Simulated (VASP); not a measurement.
# Zr: self-consistent run

Zr, P-3m1 (no. 164), 2 atoms in the cell. HSE06; PAW potentials Zr_sv (PBE set).

The cell is changed on purpose: last atom moved by 0.05 Å along z, cell strained by +1.5% along z.

What the run is for: stress.

## Input

INCAR.step1:
```
SYSTEM = Zr
ISMEAR = 2 ; SIGMA = 0.05
LWAVE = .True. ; LCHARG = .False.
ISIF = 2 ; PREC = Accurate
LASPH = .True. ; LREAL = .False.
ALGO = Normal ; EDIFF = 1E-5
NELM = 120 ; GGA_COMPAT = .False.
ENCUT = 510 ; GGA = PE
KPAR = 2
```

INCAR.step2, as INCAR.step1 but for:
```
- LWAVE = .True.
- EDIFF = 1E-5
+ LHFCALC = .True.
+ HFSCREEN = 0.2
+ LWAVE = .False.
+ EDIFF = 1E-6
+ PRECFOCK = Normal
+ ISTART = 1
```

KPOINTS:
```
Automatic mesh
0
Gamma
  8 8 4
  0 0 0
```

POSCAR:
```
Zr
1.0
    3.2320000000      0.0000000000      0.0000000000
   -1.6160000000      2.7989941050      0.0000000000
    0.0000000000      0.0000000000      5.2242050000
Zr
2
Direct
    0.6666666700      0.3333333300      0.7500000000
    0.3333333300      0.6666666700      0.2597144000
```

Commands (each step's output is kept before the next begins):
```
cat potpaw_PBE.64/Zr_sv/POTCAR > POTCAR
cp INCAR.step1 INCAR
mpirun -np 2 vasp_std > vasp.out
cp INCAR.step2 INCAR
mpirun -np 2 vasp_std > vasp.out
```

## Result

- Pressure (GPa): -0.51
- Gap on the mesh (eV): 0.000
- Fermi level (eV): 8.846

The largest force is 0.161 eV/A.

VASP 6.6.1 took 2484 s on 2 cores (Intel Xeon 6975P-C (Granite Rapids)), a shared host.
